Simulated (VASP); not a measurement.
**HfS2 in VASP: a PBE single point**

What does VASP give for HfS2 in the CdI2 structure, under -4.0 % equal strain in all directions, the cell held fixed? Runs: PBE.

Code: VASP 6.6.1. PAW datasets, plane waves. The values are computed, spin-unpolarised, and not measurements.

### 1 The system as given

The cell comes from an earlier relaxation with r2SCAN+rVV10 in another program, then strained, with the atoms relaxed again.

Space group P-3m1 (No. 164), trigonal; a = 3.485 Å, c = 5.643 Å in the conventional setting, 19.79 Å³ an atom. Around Hf lie 6 S at 2.50 Å; around S lie 3 Hf at 2.50 Å.

Coordinates:

Space group P-3m1 (No. 164). a = 3.485 Å, b = 3.485 Å, c = 5.643 Å, α = 90.00°, β = 90.00°, γ = 120.00°
| atom | site | symmetry | x | y | z |
| --- | --- | --- | --- | --- | --- |
| Hf | 1a | -3m. | 0.0000 | 0.0000 | 0.0000 |
| S | 2d | 3m. | 0.3333 | 0.6667 | 0.2635 |

### 2 Single point with PBE

INCAR reads:

```
ENCUT = 520.000000
SIGMA = 0.020000
EDIFF = 1.00e-07
GGA = PE
PREC = Accurate
IBRION = -1
ISIF = 2
ISMEAR = -1
NBANDS = 18
NELM = 120
NSW = 0
LASPH = .TRUE.
LCHARG = .FALSE.
LWAVE = .FALSE.
LREAL = .FALSE.
```

KPOINTS reads:

```
KPOINTS created by Atomic Simulation Environment
0
Gamma
12 12 4
0 0 0
```

KPOINTS_OPT reads:

```
special points
8
Reciprocal
0.0000000000 0.0000000000 0.0000000000 1
0.5000000000 0.0000000000 0.0000000000 1
0.3333333333 0.3333333333 0.0000000000 1
0.0000000000 0.0000000000 0.5000000000 1
0.5000000000 0.0000000000 0.5000000000 1
0.3333333333 0.3333333333 0.5000000000 1
0.0000000000 0.2500000000 0.2500000000 1
0.0000000000 0.5000000000 0.5000000000 1
```

POSCAR reads:

```
Hf S
 1.0000000000000000
     3.4850841201390645   -0.0000000000288675    0.0000000000000000
    -1.7425420600445323    3.0181713823806025    0.0000000000000000
     0.0000000000000000    0.0000000000000000    5.6432238245999997
 Hf  S
   1   2
Cartesian
 -0.0000000000000000 -0.0000000000000000 -0.0000000000000000
  0.0000000000166667  2.0121142549107791  1.4871534829114774
  1.7425420600778656  1.0060571274409555  4.1560703416885207
```

Potentials: the recommended PBE PAW datasets, 22 valence electrons in the neutral cell.

Command:

```sh
$ mpirun -np 1 vasp_std
```

Standard output, without the iteration lines:

```text
POSCAR found type information on POSCAR HfS
 POSCAR found :  2 types and       3 ions
 LDA part: xc-table for (Slater+PW92), standard interpolation
 POSCAR, INCAR and KPOINTS ok, starting setup
 FFT: planning ... GRIDC
 FFT: planning ... GRID_SOFT
 FFT: planning ... GRID
 WAVECAR not read
 entering main loop
 Start KPOINTS_OPT (optional k-point list driver)
k-point batch [1-8\8]
```

OSZICAR:

```text
N       E                     dE             d eps       ncg     rms          rms(c)
DAV:   1     0.903081520634E+02    0.90308E+02   -0.11040E+04  2492   0.110E+03
DAV:   2    -0.191111380991E+02   -0.10942E+03   -0.10635E+03  3264   0.239E+02
DAV:   3    -0.241615925555E+02   -0.50505E+01   -0.50283E+01  3288   0.436E+01
DAV:   4    -0.242187087876E+02   -0.57116E-01   -0.57053E-01  3308   0.535E+00
DAV:   5    -0.242196439220E+02   -0.93513E-03   -0.93503E-03  3218   0.660E-01    0.558E+01
DAV:   6    -0.227749990526E+02    0.14446E+01   -0.36556E+00  2756   0.938E+00    0.398E+01
DAV:   7    -0.227389072885E+02    0.36092E-01   -0.16262E+00  2882   0.731E+00    0.317E+00
DAV:   8    -0.226783914695E+02    0.60516E-01   -0.24225E-01  2650   0.292E+00    0.204E+00
DAV:   9    -0.226738031097E+02    0.45884E-02   -0.35885E-02  3090   0.105E+00    0.575E-01
DAV:  10    -0.226739843997E+02   -0.18129E-03   -0.29525E-03  2924   0.299E-01    0.342E-01
DAV:  11    -0.226740479523E+02   -0.63553E-04   -0.37024E-04  3060   0.115E-01    0.249E-01
DAV:  12    -0.226740208591E+02    0.27093E-04   -0.99111E-05  2696   0.567E-02    0.263E-02
DAV:  13    -0.226740226508E+02   -0.17917E-05   -0.81562E-06  3192   0.172E-02    0.702E-03
DAV:  14    -0.226740229204E+02   -0.26954E-06   -0.41062E-07  3138   0.367E-03    0.985E-03
DAV:  15    -0.226740229053E+02    0.15079E-07   -0.58346E-08  2022   0.148E-03
   1 F= -.22674023E+02 E0= -.22674023E+02  d E =-.231508E-07
       N       E                     dE             ncg
DAV:   1     0.201165613980E+04   -0.55275E+04      288
DAV:   2     0.115282930231E+04   -0.85883E+03      376
DAV:   3     0.111251438987E+04   -0.40315E+02      378
DAV:   4     0.111205187582E+04   -0.46251E+00      366
DAV:   5     0.111204333200E+04   -0.85438E-02      374
DAV:   6     0.111204310556E+04   -0.22644E-03      368
DAV:   7     0.111204309811E+04   -0.74494E-05      382
DAV:   8     0.111204309784E+04   -0.27476E-06      366
DAV:   9     0.111204309783E+04   -0.90095E-08      254
```

The lines after F= are the extra pass for the points of KPOINTS_OPT, at fixed density; their E is not a total energy.

Parts of OUTCAR:

```text
k-points           NKPTS =     69   k-points in BZ     NKDIM =     69   number of bands    NBANDS=     18

   NELECT =      22.0000    total number of electrons

   dimension x,y,z NGX =    28 NGY =   28 NGZ =   42
   dimension x,y,z NGXF=    56 NGYF=   56 NGZF=   84

  energy-cutoff  :      520.00
  volume of cell :       59.36
      direct lattice vectors                 reciprocal lattice vectors
     3.485084120 -0.000000000  0.000000000     0.286937120  0.165663223  0.000000000
    -1.742542060  3.018171382  0.000000000     0.000000000  0.331326447  0.000000000
     0.000000000  0.000000000  5.643223825     0.000000000  0.000000000  0.177203675

 k-points in reciprocal lattice and weights: KPOINTS created by Atomic Simulation Env
   0.00000000  0.00000000  0.00000000       0.002
   0.08333333 -0.00000000  0.00000000       0.010
   0.16666667  0.00000000  0.00000000       0.010
   0.25000000 -0.00000000  0.00000000       0.010
   0.33333333 -0.00000000  0.00000000       0.010
   0.41666667 -0.00000000  0.00000000       0.010
   0.50000000 -0.00000000  0.00000000       0.005
   0.08333333  0.08333333  0.00000000       0.010
[... 61 more k-points ...]

 E-fermi :   4.9072

 k-point     1 :       0.0000    0.0000    0.0000
  band No.  band energies     occupation
      1     -26.0426      2.00000
      2     -25.8941      2.00000
      3     -25.8941      2.00000
      4      -9.1263      2.00000
      5      -7.0609      2.00000
      6      -1.0239      2.00000
      7       1.7776      2.00000
      8       1.7776      2.00000
      9       4.5849      2.00000
     10       4.5849      2.00000
     11       4.6652      1.99999
     12       6.5672      0.00000
     13       6.5672      0.00000
     14       6.7926      0.00000
     15       9.7528      0.00000
     16       9.7528      0.00000
     17      10.2980      0.00000
     18      10.6091      0.00000

 k-point     2 :       0.0833   -0.0000    0.0000
  band No.  band energies     occupation
      1     -26.0385      2.00000
      2     -25.9147      2.00000
      3     -25.8987      2.00000
      4      -9.0314      2.00000
      5      -7.0744      2.00000
      6      -0.9033      2.00000
      7       1.6486      2.00000
      8       1.8225      2.00000
      9       3.9750      2.00000
     10       4.3369      2.00000
     11       4.6320      2.00000
     12       6.5334      0.00000
     13       6.8408      0.00000
     14       6.9624      0.00000
     15       9.5512      0.00000
     16       9.7758      0.00000
     17      10.9358      0.00000
     18      11.0920      0.00000

 k-point     3 :       0.1667    0.0000    0.0000
  band No.  band energies     occupation
      1     -26.0273      2.00000
      2     -25.9703      2.00000
      3     -25.9111      2.00000
      4      -8.7624      2.00000
      5      -7.1114      2.00000
      6      -0.5588      2.00000
      7       1.3820      2.00000
      8       1.9317      2.00000
      9       2.7774      2.00000
     10       3.8722      2.00000
     11       4.3819      2.00000
     12       6.2595      0.00000
     13       7.3627      0.00000
     14       7.3772      0.00000
     15       9.7513      0.00000
     16       9.9348      0.00000
     17      11.8443      0.00000
     18      12.2687      0.00000

 k-point     4 :       0.2500   -0.0000    0.0000
  band No.  band energies     occupation
      1     -26.0460      2.00000
      2     -26.0110      2.00000
      3     -25.9280      2.00000
      4      -8.3676      2.00000
      5      -7.1594      2.00000
      6      -0.0602      2.00000
      7       1.1095      2.00000
      8       1.6256      2.00000
      9       2.0358      2.00000
     10       3.4716      2.00000
     11       3.8182      2.00000
     12       5.9203      0.00000
     13       7.8682      0.00000
     14       7.8924      0.00000
     15      10.3184      0.00000
     16      10.4306      0.00000
     17      12.4955      0.00000
     18      12.9858      0.00000

[... the tables of k-points 5 to 69 left out ...]

  Total        3.8299793      3.8299793      2.3281315      0.0000000      0.0000000      0.0000000
  in kB      103.3766779    103.3766779     62.8396350      0.0000000      0.0000000      0.0000000
  external PRESSURE =      89.8643303 kB  Pullay stress =       0.0000000 kB

 POSITION                                       TOTAL-FORCE (eV/Angst)
 -----------------------------------------------------------------------------------
      0.00000      0.00000      0.00000        -0.000000      0.000000      0.000000
      0.00000      2.01211      1.48715        -0.000000      0.000000      0.131229
      1.74254      1.00606      4.15607         0.000000     -0.000000     -0.131229
 -----------------------------------------------------------------------------------
    total drift:                               -0.000000      0.000000     -0.000000

  FREE ENERGIE OF THE ION-ELECTRON SYSTEM (eV)
  ---------------------------------------------------
  free  energy   TOTEN  =       -22.6740229053 eV

  energy  without entropy=      -22.6740228821  energy(sigma->0) =      -22.67402289
```

Run time: 65 s. Hardware: 1 MPI rank of Intel Xeon Platinum 8488C, shared host; peak memory 0.25 GiB.

The levels at the points of KPOINTS_OPT are read from vasprun.xml.

Levels at the named points, in eV from the top of band v (v: the last filled band by count, c: the next):

| point | v−1 | v | c | c+1 |
| --- | --- | --- | --- | --- |
| Γ | -0.08 | 0.00 | 1.90 | 1.90 |
| M | -2.55 | -1.53 | 0.75 | 4.39 |
| K | -2.59 | -1.89 | 2.74 | 3.73 |
| A | -0.34 | -0.34 | 1.83 | 1.83 |
| L | -1.03 | -1.00 | 0.49 | 4.37 |
| H | -2.19 | -2.19 | 2.97 | 3.02 |

The PBE gap is 0.49 eV and indirect (Γ to L), with 1.49 eV as the least direct one. Pressure: 8.99 GPa, and the largest force is 0.131 eV/Å, on atom 2 (S).

### 3 What came out

```
level  gap (eV)  pressure (GPa)  largest force (eV/Å)
  PBE      0.49            8.99                 0.131
```

In words: Spin-orbit coupling is left out, though the cell holds Hf (Z = 72); in an element this heavy it can shift bands and gaps by tenths of an eV. Forces up to 0.13 eV/Å (PBE) show atoms off their equilibrium places at that level.
